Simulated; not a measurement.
All numbers below come from an electronic-structure code, DFT PBE, scalar-relativistic, plane waves, PAW. All cells share a 420 eV cutoff and Γ-centred k meshes spaced at most about 0.3 Å⁻¹ (about 0.25 or finer for metals, 2π included). No spin polarisation in the final relaxations.

All energies are static (0 K, no zero-point motion).

Two forms of In₂Au were relaxed alike.

A.

```yaml
crystal:
  lattice:
    - [3.63265, 0.00000, 0.00000]
    - [-1.81632, 3.14596, 0.00000]
    - [0.00000, 0.00000, 6.39949]
  atoms:
    - { symbol: In, position: [0.33333, 0.66667, 0.30558] }
    - { symbol: In, position: [0.66667, 0.33333, 0.69442] }
    - { symbol: Au, position: [0.00000, 0.00000, 0.00000] }
```

B.

```yaml
crystal:
  lattice:
    - [5.45213, 0.00000, 0.00000]
    - [0.00000, 5.45213, 0.00000]
    - [0.00000, 0.00000, 3.15173]
  atoms:
    - { symbol: In, position: [0.00000, 0.50000, 0.00000] }
    - { symbol: In, position: [0.50000, 0.00000, 0.00000] }
    - { symbol: Au, position: [0.50000, 0.50000, 0.00000] }
```

Question: Which is lower in energy, and by how much?

Answer: A is lower, by 239 meV/atom. A has the cadmium iodide type, space group P-3m1 (No. 164), 24.4 Å³/atom and no gap on its mesh; B has space group P4/mmm (No. 123), 31.2 Å³/atom and no gap. Counting all near atoms (those within 1.25 times the shortest distance at each site; a plus sign parts nearer from farther groups), A has In 3+3, Au 6 and B has In 2+2, Au 4+2. The denser one is the lower, and pressure would at first widen the difference. In A, In is surrounded by 3 Au at 2.87 Å, 3 In at 3.25 Å and 6 In at 3.63 Å; around Au lie 6 In at 2.87 Å and 6 Au at 3.63 Å. In B, In is surrounded by 2 Au at 2.73 Å and 2 In at 3.15 Å; Au has 4 In at 2.73 Å and 2 Au at 3.15 Å. Both come from invented guesses. The part of the Crystallography Open Database at hand lists In2Au in space group No. 225, which no cell shown has.

These runs have no spin–orbit coupling, which can matter for Au. Cells relaxed within their symmetry can be saddle points.

Timing: of two of the runs behind this (PBE cell relaxation; inputs of 3 atoms), the shorter needed 38 s of wall time and the longer 75 s, on one thread of Intel Xeon Platinum 8559C (Emerald Rapids). Launch command: `dft run input.yaml --threads 1 --pin off --max-ram 2560MiB --backend cpu --events-out ev --progress --plain --runs-dir out`. The hosts were shared, and the program was a development build.
